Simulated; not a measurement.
**Is this HgBr structure stable?**

The structure comes from a generated guess, relaxed at this level; another structure or a mixture of phases may lie lower.

The calculation used an electronic-structure code, DFT PBE, scalar-relativistic, plane waves, PAW. The final run on the 4-atom cell used 420 eV, a Γ-centred 6×6×4 mesh, 0.02 eV smearing and no spin polarisation.

Space group P-3m1 (No. 164). a = 4.184 Å, b = 4.184 Å, c = 9.680 Å, α = 90.00°, β = 90.00°, γ = 120.00°
```tsv
atom	site	symmetry	x	y	z
Hg	2c	3m.	0.0000	0.0000	0.8628
Br	2d	3m.	0.3333	0.6667	0.7033
```

The zero of energy is the elements' standard structures at the same level; no fitted shifts are applied. The references include crystalline Br and crystalline Hg.

**Question.** These tests were run: energy against the elements; phonons on a 2×2×1 q mesh. What do they show?

**Answer.**

```json
{"test": "energy against the elements", "result": "−0.385 eV/atom"}
{"test": "phonons on a 2×2×1 q mesh", "result": "no imaginary mode on the mesh, but the interpolation dips to 12i cm⁻¹ between its points"}
```

It fails none of these tests outright. Other phases of the system weren't compared here, so this isn't yet thermodynamic stability. Undecided within the accuracy: phonons on a 2×2×1 q mesh.

Weakly bound directions are ill-defined at this level, which has no dispersion term. These runs have no spin–orbit coupling, which can matter for Hg. The reference form of Br is held partly by dispersion forces, which this level lacks. The run for the phonons used a 6×6×4 k mesh.

Wall times, where recorded: PBE single point (4 atoms), 1.8 s; PBE cell relaxation (4 atoms), 6.2 s; PBE phonon run, 3.4 min. They ran on one thread of Intel Xeon 6975P-C (Granite Rapids). Launch command: `dft run input.yaml --threads 1 --pin off --max-ram 3072MiB --backend cpu --events-out ev --progress --plain --runs-dir out`. The times give a sense of scale, and aren't a controlled comparison. The hosts were shared, and the program was a development build.
